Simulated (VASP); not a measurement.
A run of VASP 6.6.1 is set up as follows.

INCAR

```
  PREC = Accurate
  ENCUT = 520
  EDIFF = 1E-7
  ISMEAR = 0
  SIGMA = 0.03
  LREAL = F
  LASPH = T
  NELM = 100
  ALGO = Normal
  ISIF = 2
  LWAVE = F
  LCHARG = T
  LDIPOL = T
  IDIPOL = 3
  DIPOL = 0.5 0.5 0.500
  GGA = PE
  LVHAR = T
  LVACPOTAV = T
  KPAR = 8
```

Contents of KPOINTS:

```
regular mesh
0
Gamma
  8 8 1
```

File POSCAR:

```
CaO                                     
1.0
    3.4209260200      0.0000000000      0.0000000000
    0.0000000000      3.4209260200      0.0000000000
    0.0000000000      0.0000000000     26.0948000000
  Ca              O             
     6     6
Direct
     0.0000000000000000    0.0000000000000000    0.2693111108659418
     0.5000000000000000    0.5000000000000000    0.3607038647272950
     0.0000000000000000    0.0000000000000000    0.4535636887979745
     0.5000000000000000    0.5000000000000000    0.5464363112020255
     0.0000000000000000    0.0000000000000000    0.6392961352727052
     0.5000000000000000    0.5000000000000000    0.7306888891340582
     0.5000000000000000    0.5000000000000000    0.2699753150080577
     0.0000000000000000    0.0000000000000000    0.3603212620732784
     0.5000000000000000    0.5000000000000000    0.4537358502071188
     0.0000000000000000    0.0000000000000000    0.5462641497928812
     0.5000000000000000    0.5000000000000000    0.6396787379267218
     0.0000000000000000    0.0000000000000000    0.7300246849919422
```

Potentials or basis: VASP PAW PBE potentials, release 64 (Ca_sv, O).

Launch:

```sh
$ cat potpaw_PBE.64/Ca_sv/POTCAR potpaw_PBE.64/O/POTCAR > POTCAR
$ mpirun -np 8 vasp_std > vasp.out
```

Task: Predict the ionisation potential of the upper face.

Result: 4.06 eV.

Task: Estimate the band gap on the k mesh.

Result: 2.94 eV, direct.

Task: Estimate the largest force.

Result: 0.009 eV/Å.

Forces on the atoms (eV/Å):
```
Ca   0.000  0.000  0.002
Ca   0.000  0.000 -0.009
Ca   0.000  0.000  0.005
Ca   0.000  0.000 -0.005
Ca   0.000  0.000  0.009
Ca   0.000  0.000 -0.002
O    0.000  0.000  0.001
O    0.000  0.000  0.005
O    0.000  0.000  0.001
O    0.000  0.000 -0.001
O    0.000  0.000 -0.005
O    0.000  0.000 -0.001
```

PBE gaps usually lie below the measured ones, often by a third to a half.

Timing: the VASP run behind this took 61 s of wall time on 8 MPI ranks of Intel Xeon 6975P-C (Granite Rapids). The host was shared with other jobs.
